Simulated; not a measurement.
An input:

```yaml
crystal:
  lattice:
    - [3.7292032881, 0.0, 0.0]
    - [0.0, 3.7292032881, 0.0]
    - [0.0, 0.0, 3.7292032881]
  atoms:
    - { symbol: Ca, position: [0.0, 0.0, 0.0] }
hamiltonian:
  xc: revpbe
  pseudopotentials:
    kind: paw
    paw:
      Ca: "pseudopotentials/Ca.paw"
basis:
  ecutwfc: 420
  fft_grid_basis: typed
kpoints:
  mp_grid: { grid: [10, 10, 10], shift: [0, 0, 0] }
magnetization:
  spin_polarized: false
scf:
  occupations: { method: fermi_dirac, width: 0.1 }
  lower_state_search: "off"
output:
  stress: true
```

Output

```
Engine: dft, aarch64-unknown-linux-gnu
Pseudopotentials: kind: paw
Pseudopotential: Ca, paw, valence charge 10, recommended cutoff 420 eV (normal) 
Functional definition: revPBE
  parameter kappa = 1.245
  parameter beta = 0.06672455060314922
  exchange = pbe_x(kappa = kappa, mu = beta*pi^2/3)
  correlation = pbe_c(beta = beta)
Crystal: 1 atoms, lattice volume = 51.862 Å³
Basis set: ecut = 420 eV, 1021 PW (Γ)
Bands: 9, of which v1, the nominal top of the filled ones, is band 5 counted from 1 (4 counted from 0)
Symmetry: 48 space group operations
Space group: Pm-3m (ITA 221), of the structure as read, at distance tolerance 3.7e-5 Å
k-points: 56 of 1000
Non-local potential: Ca, projectors of the file, l = 0: 3, l = 1: 2, l = 2: 2
PAW form: soft (Blöchl's): semilocal exchange-correlation on the pseudo side does not see the compensation charge
PAW frozen core: Ca, regenerated for the run's functional, and the local potential with it (the file was generated under x = pbe(κ = 0.804, μ = 0.2195149727645171), c = pbe(β = 0.06672455060314922))
PAW one-centre angular grid: Ca, 110 points (default); XC on 64 Gauss nodes
Initial density: superposition of atomic densities (neutral atoms: chi_scale 0, normalization atom), corrected by the library's trained network
Initial wavefunctions: pseudopotential atomic-orbital guess
Functional: x = revpbe(κ = 1.245, μ = 0.2195149727645171), c = pbe(β = 0.06672455060314922)
SCF iter   1: F=—  HF=-1819.582437 eV  |F-HF|=—  |Δ(HF+E_count)|=         —  Δρ=2.84e-3  dr2=8.08e-3  ethr=1.77e-3  ⟨swp⟩=5.4  Hψ=3986  notcnv=0
SCF iter   2: F=—  HF=-1819.582972 eV  |F-HF|=—  |Δ(HF+E_count)|=   5.35e-4  Δρ=1.96e-3  dr2=4.17e-3  ethr=8.08e-5  ⟨swp⟩=1.0  Hψ=952  notcnv=0
SCF iter   3: F=—  HF=-1819.583205 eV  |F-HF|=—  |Δ(HF+E_count)|=   2.32e-4  Δρ=5.83e-4  dr2=4.92e-4  ethr=4.17e-5  ⟨swp⟩=1.2  Hψ=517  notcnv=0
SCF iter   4: F=—  HF=-1819.583108 eV  |F-HF|=—  |Δ(HF+E_count)|=   9.70e-5  Δρ=1.26e-4  dr2=3.41e-6  ethr=4.92e-6  ⟨swp⟩=2.1  Hψ=631  notcnv=0
SCF iter   5: F=—  HF=-1819.583112 eV  |F-HF|=—  |Δ(HF+E_count)|=   4.02e-6  Δρ=2.72e-5  dr2=9.44e-7  ethr=3.41e-8  ⟨swp⟩=2.4  Hψ=783  notcnv=0
SCF iter   6: F=-1819.583111 eV  HF=-1819.583111 eV  |F-HF|=9.47e-9  |Δ(HF+E_count)|=   3.82e-7  Δρ=3.80e-6  dr2=1.37e-8  ethr=1.00e-9  ⟨swp⟩=2.5  Hψ=1867  notcnv=0
SCF 1 converged in 6 iterations: F = -1819.583111 eV  dr2 = 1.37e-8
SCF converged after 6 iterations
Free energy (F): -1819.583111 eV
Harris-Foulkes:  -1819.583111 eV  (|F-HF|=9.47e-9)
Internal energy: -1819.541464 eV  (E = F + TS)
E sigma→0 (E₀):  -1819.562288 eV
Entropy (-TS):   -0.041647 eV (-41.647 meV/atom)
Fermi energy:    3.669665 eV
--- Per-component energies (eV) ---
  E_band       = -192.782388
  E_kinetic    = 274.497005
  E_local      = -927.483028  (includes V_loc(G=0)·N_el)
  E_nonlocal   = 62.801839
  E_hartree    = 315.011872
  E_xc         = -135.712564
  E_vxc        = -168.631325  (∫ρ·V_xc dr)
  E_paw        = -860.833566  (= ΣΔE_a)
  E_vpaw       = -63.987057  (= ΣTr[D̂ρ^β])
  E_aug_tail   = -0.000006  (compensation charges beyond the density's cutoff)
  E_ewald      = -547.785608
  E_core_change = -0.037408  (= ΣΔE_core)
  E_smearing   = -0.041647  (= −TS)
  E_closure    = -0.000000  (closes the sum)
  Σ components = -1819.583111   (vs F -1819.583111, Δ=0.00e0)
--- Stress (GPa, compression-positive) ---
       -0.957481      -0.000000       0.000000
        0.000000      -0.957481       0.000000
        0.000000       0.000000      -0.957481
  P = ⅓ Tr σ = -0.9575 GPa (-9.575 kbar)
```

Launched by

```sh
dft run input.yaml --threads 2 --pin off --max-ram 5120MiB --backend cpu --events-out ev --progress --plain --runs-dir out
```

On 2 threads of Arm Neoverse V2 (shared host) this took about 0.77 s of wall time and 1.4 s of CPU time.
